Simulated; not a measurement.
All numbers below come from DFT PBE, scalar-relativistic, plane waves, PAW. All cells share a 420 eV cutoff and Γ-centred k meshes spaced about 0.3 Å⁻¹ or finer (0.25 for metals, 2π included). No spin polarisation in the final relaxations.

All energies are static (0 K, no zero-point motion). All come from trial cells, and lower structures may exist.

Question: These unrelaxed guesses for Al4B3P are each relaxed within their symmetry. Order them by the energy at which they end, lowest first.
1.

```
Al B P
1.0
     3.46921    0.00000    0.00000
    -1.73461    3.00443    0.00000
     0.00000    0.00000    9.12775
Al B P
4 3 1
Direct
  0.66667 0.33333 0.35922
  0.66667 0.33333 0.87877
  0.33333 0.66667 0.64078
  0.33333 0.66667 0.12123
  0.00000 0.00000 0.00000
  0.00000 0.00000 0.75258
  0.00000 0.00000 0.24742
  0.00000 0.00000 0.50000
```

2.

```
Al B P
1.0
     3.10000    0.00000    0.00000
    -1.55000    2.68468    0.00000
     0.00000    0.00000   23.60000
Al B P
8 6 2
Direct
  0.66667 0.33333 0.35200
  0.00000 0.00000 0.79300
  0.00000 0.00000 0.20700
  0.00000 0.00000 0.93100
  0.00000 0.00000 0.06900
  0.33333 0.66667 0.64800
  0.33333 0.66667 0.44900
  0.66667 0.33333 0.55100
  0.66667 0.33333 0.86200
  0.33333 0.66667 0.86200
  0.33333 0.66667 0.13800
  0.66667 0.33333 0.13800
  0.33333 0.66667 0.00000
  0.66667 0.33333 0.00000
  0.33333 0.66667 0.28000
  0.66667 0.33333 0.72000
```

Answer: 2 (ends in P-3m1, 0 meV/atom), 1 (ends in P-3m1, 97 meV/atom).

Cells relaxed within their symmetry can be saddle points; a later kick test found a lower structure for Al4B3P P-3m1.

Some structure types and database cells were kept out of the candidates from the start, so a known form may be missing.

Run times: 4 of the runs behind this (PBE cell relaxation; inputs of 8 to 16 atoms) took 20 s to 2.1 min of wall time each, on one thread of Arm Neoverse V1. Launch command: `dft run input.yaml --threads 1 --pin off --max-ram 2560MiB --backend cpu --events-out ev --progress --plain --runs-dir out`. The hosts were shared, so the times are rough. The program was a development build.
